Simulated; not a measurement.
# Sn2GeO3 (Pmmn) at 2 levels of theory

One geometry, relaxed with PBE; plane waves with PAW potentials, scalar-relativistic. No spin polarisation. Gaps are the least over mesh and band path; pressure is positive in compression.

```cif
data_structure
_symmetry_space_group_name_H-M 'Pmmn:1'
_symmetry_Int_Tables_number 59
_cell_length_a 4.0178
_cell_length_b 10.6586
_cell_length_c 4.9862
_cell_angle_alpha 90.000
_cell_angle_beta 90.000
_cell_angle_gamma 90.000
_cell_volume 213.53
loop_
_atom_site_label
_atom_site_type_symbol
_atom_site_symmetry_multiplicity
_atom_site_Wyckoff_symbol
_atom_site_fract_x
_atom_site_fract_y
_atom_site_fract_z
_atom_site_occupancy
Sn1 Sn 4 e 0.00000 0.83397 0.23714 1
Ge1 Ge 2 b 0.00000 0.50000 0.19931 1
O1 O 2 a 0.50000 0.50000 0.02794 1
O2 O 4 e 0.50000 0.83949 0.01921 1
```

| level | cutoff (eV) | k mesh | gap (eV) | pressure (GPa) |
| --- | --- | --- | --- | --- |
| PBE | 420 | 8×4×6 | 0.74 | 0.0 |

Question: What comes out on the same cell with r2SCAN?

Answer:
| level | cutoff (eV) | k mesh | gap (eV) | pressure (GPa) |
| --- | --- | --- | --- | --- |
| r2SCAN | 500 | 8×4×6 | 0.97 | -4.0 |

The cell holds layers, chains or molecules and no dispersion correction was added, so their binding is poorly described.

The cell was found from a structure generator's guess, not taken from experiment.

Wall time of the runs with 12 atoms in the input, where recorded: PBE single point, 6.4 min; r2SCAN single point, 11 min; PBE cell relaxation, 12 min. They ran on one thread of Arm Neoverse V2. Launch command: `dft run input.yaml --threads 1 --pin off --max-ram 2560MiB --backend cpu --events-out ev --progress --plain --runs-dir out`. This isn't a like-for-like benchmark. The hosts were shared, and the program was a development build.
